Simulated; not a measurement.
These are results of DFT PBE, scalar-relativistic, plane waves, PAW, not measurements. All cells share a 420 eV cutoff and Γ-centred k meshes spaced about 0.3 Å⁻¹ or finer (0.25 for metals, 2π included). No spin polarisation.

Temperature and zero-point effects are left out.

Two forms of Zn₂Sb₃O₂ were relaxed alike.

A.

```
Zn Sb O
1.0
    -2.02501    2.02501    9.70285
     2.02501   -2.02501    9.70285
     2.02501    2.02501   -9.70285
Zn Sb O
2 3 2
Direct
  0.24119 0.24119 0.00000
  0.75881 0.75881 0.00000
  0.07304 0.07304 0.00000
  0.92696 0.92696 0.00000
  0.50000 0.50000 0.00000
  0.75000 0.25000 0.50000
  0.25000 0.75000 0.50000
```

B.

```
Zn Sb O
1.0
     3.02375    0.00000    0.00000
     0.00000    3.02375    0.00000
     0.00000    0.00000   14.65572
Zn Sb O
2 3 2
Direct
  0.00000 0.00000 0.01402
  0.50000 0.50000 0.16029
  0.50000 0.50000 0.79227
  0.50000 0.50000 0.37814
  0.50000 0.50000 0.58568
  0.00000 0.00000 0.15793
  0.50000 0.50000 0.00766
```

Question: Which is lower in energy, and by how much?

Answer: B is lower, by 107 meV/atom. A has space group I4/mmm (No. 139), 22.7 Å³/atom and no gap on its mesh; B has space group P4mm (No. 99), 19.1 Å³/atom and no gap. Counting Sb or Zn atoms around O (for each partner element, those within 1.25 times its shortest distance or 1.15 times the sum of covalent radii, where it is the nearest in units of that sum or under 1.3), A has O 4 and B has O 5. A holds Sb–Sb pairs (shortest 2.83 Å); B holds Sb–Sb nets (shortest 3.02 Å). Both come from trial cells of a structure search, whose lowest cell (P3m1, 19.4 Å³/atom) lies 74 meV/atom below the lower of the two.

No dispersion correction is applied, so the spacing and binding between layers, chains or molecules are poorly described (P4mm), and this can change margins and order among such cells. Spin–orbit coupling, which can matter for Sb, is left out. In I4/mmm, P4mm an odd number of electrons in the primitive cell allows no gap without spin; a larger cell or a magnetic state could open one. Cells relaxed within their symmetry can be saddle points. Some types were kept out of the candidates beforehand, so the set may lack a known form.

Cost: 3 of the runs behind this (PBE cell relaxation; inputs of 7 atoms) took 5.7 to 12 min of wall time each, on one thread of Arm Neoverse V2. Launch command: `dft run input.yaml --threads 1 --pin off --max-ram 2560MiB --backend cpu --events-out ev --progress --plain --runs-dir out`. The hosts were shared, and the program was a development build.
